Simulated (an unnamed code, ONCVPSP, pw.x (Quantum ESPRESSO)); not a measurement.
**magnesium (Mg): does the ONCV potential hold in the solid?**

```json
{"Element": "Mg (Z = 12)", "Generator": "ONCVPSP 4.0.1.1 (patched build)", "Type": "optimised norm-conserving Vanderbilt (ONCV)", "Functional": "LDA (Perdew-Wang 92)", "Relativity": "scalar-relativistic", "Frozen core": "[Ne]", "Valence charge": "2", "Reference configuration": "3s2", "Partial waves": "3s: rc 2.65 bohr, ncon 4, nbas 9, qcut 2.7 1/bohr, 2 projectors, debl 3.9 Ha; p scattering state at 0.12 Ha: rc 2.10 bohr, ncon 5, nbas 9, qcut 3.3 1/bohr, 2 projectors, debl 3.8 Ha; d scattering state at 0.4 Ha: rc 2.65 bohr, ncon 3, nbas 6, qcut 4.3 1/bohr, 1 projector", "Local potential": "polynomial inside 1.40 bohr (lpopt 5, dvloc0 0 Ha)", "Core correction": "Teter function fitted to the true core (icmod 2), fcfact 0.4"}
```

Atomic tests: cutoffs needed: 2.9 Ha and 7.5 Ha (the cutoffs (Ha) at which the residual kinetic energy of the hardest occupied pseudo-wave falls to 1 and 0.1 mHa per electron) The cutoffs count occupied waves only; projector 2 of the p channel, the hardest unoccupied one, needs 67 Ha at the loose tolerance.; ghost test: no bound ghost flagged; GHOST(+) flagged for s at 111.3 eV; largest excitation error: -32 meV (all-electron minus pseudo) for 3s0 3p1, out of 4 test configurations.

Crystal test: bcc Mg in pw.x 7.5, no spin, 13³ k-points, Fermi–Dirac smearing 0.01 Ry, cutoffs 50/200 Ry. The lattice is a test structure that the element need not adopt, and mesh and smearing are coarse.

pw.x input:

```
&control
  calculation='scf', prefix='x', pseudo_dir='./', outdir='./tmp', tstress=.true., disk_io='none'
/
&system
  ibrav=0, nat=1, ntyp=1, ecutwfc=50, ecutrho=200, nbnd=8,
  occupations='smearing', smearing='fd', degauss=0.01
/
&electrons
  conv_thr=1e-09, mixing_beta=0.4, electron_maxstep=70
/
ATOMIC_SPECIES
Mg 1.0 Mg.UPF
CELL_PARAMETERS angstrom
  -1.75378771 1.75378771 1.75378771
  1.75378771 -1.75378771 1.75378771
  1.75378771 1.75378771 -1.75378771
ATOMIC_POSITIONS crystal
Mg 0.0000 0.0000 0.0000
K_POINTS automatic
13 13 13 0 0 0
```

```bash
pw.x < Mg.scf.in > Mg.scf.out
```

**Question.** How does the run end?

**Answer.** It converges; the pressure is -0.52 GPa against 0.17 GPa from all-electron LAPW. This is a poor potential for the solid. The log shows:

```
     using ibrav=0 with symmetry is DISCOURAGED, use correct ibrav instead
     lattice parameter (alat)  =       5.7403  a.u.
     unit-cell volume          =     145.6088 (a.u.)^3
     number of electrons       =         2.00
     number of Kohn-Sham states=            8
     kinetic-energy cutoff     =      50.0000  Ry
     charge density cutoff     =     200.0000  Ry
     scf convergence threshold =      1.0E-09
     Exchange-correlation= SLA  PW   NOGX NOGC
     number of k points=    84  Fermi-Dirac smearing, width (Ry)=  0.0100
     iteration #  1     ecut=    50.00 Ry     beta= 0.40
     total energy              =      -2.58060873 Ry
     estimated scf accuracy    <       0.00406028 Ry
     iteration #  2     ecut=    50.00 Ry     beta= 0.40
     total energy              =      -2.58013040 Ry
     estimated scf accuracy    <       0.00137999 Ry
     iteration #  3     ecut=    50.00 Ry     beta= 0.40
     total energy              =      -2.58015382 Ry
     estimated scf accuracy    <       0.00000006 Ry
     iteration #  4     ecut=    50.00 Ry     beta= 0.40
     total energy              =      -2.58015474 Ry
     estimated scf accuracy    <       0.00000001 Ry
     iteration #  5     ecut=    50.00 Ry     beta= 0.40
     total energy              =      -2.58015474 Ry
     estimated scf accuracy    <          6.0E-09 Ry
     iteration #  6     ecut=    50.00 Ry     beta= 0.40
     the Fermi energy is     3.8104 ev
!    total energy              =      -2.58015474 Ry
     estimated scf accuracy    <          1.1E-10 Ry
     smearing contrib. (-TS)   =      -0.00211281 Ry
     The total energy is F=E-TS. E is the sum of the following terms:
     one-electron contribution =       1.33969062 Ry
     hartree contribution      =       0.00329640 Ry
     xc contribution           =      -1.72486872 Ry
     ewald contribution        =      -2.19616024 Ry
     convergence has been achieved in   6 iterations
          total   stress  (Ry/bohr**3)                   (kbar)     P=       -5.24
     Message from routine punch:
     Nothing written, as per user request (disk_io='none')
```

Run time: one of the runs behind this, made with ONCVPSP, took 2.2 s (wall time) on one thread of Intel Xeon 6975P-C. The command was `oncvpsp.x < Mg.dat > Mg.out`. The machine was shared with other jobs.
